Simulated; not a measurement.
Method: DFT PBE, scalar-relativistic, plane waves, PAW. Cutoff 420 eV, Γ-centred meshes of about 0.25 Å⁻¹ or finer for metals and 0.3 Å⁻¹ for insulators (2π included), Gaussian smearing. No spin polarisation.

Temperature and zero-point effects are left out.

Compare these two cells of Sn5Ge2Se, each relaxed at this level.

A.

```
Sn Ge Se
1.0
     5.54021    0.00000    0.00000
     0.00000    5.54021    0.00000
     0.00000    0.00000    6.54258
Sn Ge Se
5 2 1
Cartesian
  2.7701 0.0000 1.6964
  0.0000 2.7701 1.6964
  2.7701 0.0000 4.8462
  0.0000 2.7701 4.8462
  0.0000 0.0000 0.0000
  2.7701 2.7701 0.0000
  0.0000 0.0000 3.2713
  2.7701 2.7701 3.2713
```

B.

```
Sn Ge Se
1.0
    -3.48184    3.48184    4.35276
     3.48184   -3.48184    4.35276
     3.48184    3.48184   -4.35276
Sn Ge Se
5 2 1
Direct
  0.77926 0.28424 0.00000
  0.28424 0.28424 0.50498
  0.77926 0.77926 0.49502
  0.28424 0.77926 0.00000
  0.30595 0.30595 0.00000
  0.71541 0.21541 0.50000
  0.21541 0.71541 0.50000
  0.85922 0.85922 0.00000
```

Question: Which would you expect to be lower, and how large is the difference?

Answer: B is lower, by 40 meV/atom. A has space group P4/mmm (No. 123), 25.1 Å³/atom and no gap on its mesh; B has space group I4mm (No. 107), 26.4 Å³/atom and no gap. Counting Ge or Se atoms around Sn (for each partner element, those within 1.25 times its shortest distance or 1.15 times the sum of covalent radii, where it is the nearest in units of that sum or under 1.3; a plus sign parts groups by distance over the sum of covalent radii; the shortest distance is added where it exceeds 1.18 times the sum of covalent radii; a slash parts the counts of unlike sites), A has Sn 2+4 from 3.3 Å/6 from 3.2 Å and B has Sn 3/4 from 3.6 Å. The lower one is the more open, so pressure narrows the difference. Even the lower one lies +0.09 eV/atom against the reference forms of the elements (uncorrected), so neither is stable at this level. Both come from trial cells of a structure search, whose lowest cell (R-3m, 26.4 Å³/atom) lies 76 meV/atom below the lower of the two.

With atoms moved at random, B (by 56 meV/atom) fell into a lower structure. A had no clear such test and can be a saddle point. Some structure types and database cells were kept out of the candidates from the start, so a known form may be missing.

Run times: 3 of the runs behind this (PBE cell relaxation; inputs of 8 atoms) needed 2.5 to 13 min of wall time each, on one thread of Intel Xeon 6975P-C (Granite Rapids). Launch command: `dft run input.yaml --threads 1 --pin off --max-ram 2560MiB --backend cpu --events-out ev --progress --plain --runs-dir out`. The hosts were shared, so the times are rough. The program was a development build.
